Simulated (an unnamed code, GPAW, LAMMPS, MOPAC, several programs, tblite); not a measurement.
What each method gives for ZnSe (honeycomb monolayer)

ZnSe as a honeycomb monolayer, relaxed with r2SCAN in the unnamed code, was computed with several methods. The sheet's in-plane cell has a = 4.054 Å, b = 4.054 Å (γ = 120.0°), and its outermost atoms lie 0.00 Å apart along the normal. Zn has 3 Se at 2.34 Å; Se has 3 Zn at 2.34 Å. Spin-unpolarised throughout. Whether this structure exists isn't addressed.

```xyz
2
Lattice="4.0543 0.0000 0.0000 -2.0271 3.5111 0.0000 0.0000 0.0000 24.6000" Properties=species:S:1:pos:R:3 pbc="T T F"
Zn    0.0000    2.3407    8.1986
Se    2.0271    1.1704    8.2014
```
Two periodic directions, a and b.

Gaps and times are for a single point on this cell. Times are rough, from shared hosts (Arm Neoverse V1), and each method has its own mesh and cell size. A dagger marks a closed or tiny gap in a crystal that DFT finds insulating: a failure of the method or a wrong SCF state. PM6 (MOPAC), PM7 (MOPAC), GFN1-xTB (tblite), GFN2-xTB (tblite) treat a cluster of cells at its zone centre, which samples few k points: where these miss a band edge, the gap comes out too large for that reason alone. Gaps from k meshes are read at a limited set of points (mesh, symmetry points, PBE's band edges), so each method's own least gap may be somewhat smaller. Force fields have no electrons; where one was fitted to this phase, its volume and modulus reflect the fit. xTB and the PM methods were fitted mostly to molecules, and can miss a solid's gap by electronvolts. Minimal bases can be far off for gaps. GLLB-SC's gap includes the derivative discontinuity. d marks a direct gap, i an indirect one (no mark: not told apart), a dash a value that wasn't computed or didn't pass its checks.

| method | kind | gap (eV) | atoms computed | processor time |
| --- | --- | --- | --- | --- |
| CdTeZnSeHgS0.sw (LAMMPS) | force field | – | 2 | – |
| PM6 (MOPAC) | semi-empirical | 2.96 | 18 | – |
| PM7 (MOPAC) | semi-empirical | 3.08 | 18 | – |
| GFN1-xTB (tblite) | tight binding | 0.05† | 18 | – |
| GFN2-xTB (tblite) | tight binding | 3.34 | 18 | – |
| light PBE (260 eV and a coarse mesh) | light plane-wave | 1.90 i | 2 | 3.4 s |
| PBE/single zeta (GPAW) | small basis | 1.67 i | 2 | – |
| PBE | semilocal | 1.87 i | 2 | 14 s |
| r2SCAN | semilocal | 2.46 d | 2 | 39 s |
| GLLB-SC (GPAW) | model potential | 3.18 | 2 | – |

Against r2SCAN (2.46 eV) and with closed or daggered gaps left aside, the nearest gap at the points sampled is that of PM6 (MOPAC) (+0.50 eV) and the farthest that of GFN2-xTB (tblite) (+0.88 eV). r2SCAN is only a yardstick of convenience: semilocal gaps usually lie below measured ones, which GLLB-SC and hybrids aim to mend.

Relaxed on its own, the cell leaves this structure with CdTeZnSeHgS0.sw (LAMMPS), so no volume is listed.

Spin-orbit coupling is left out.
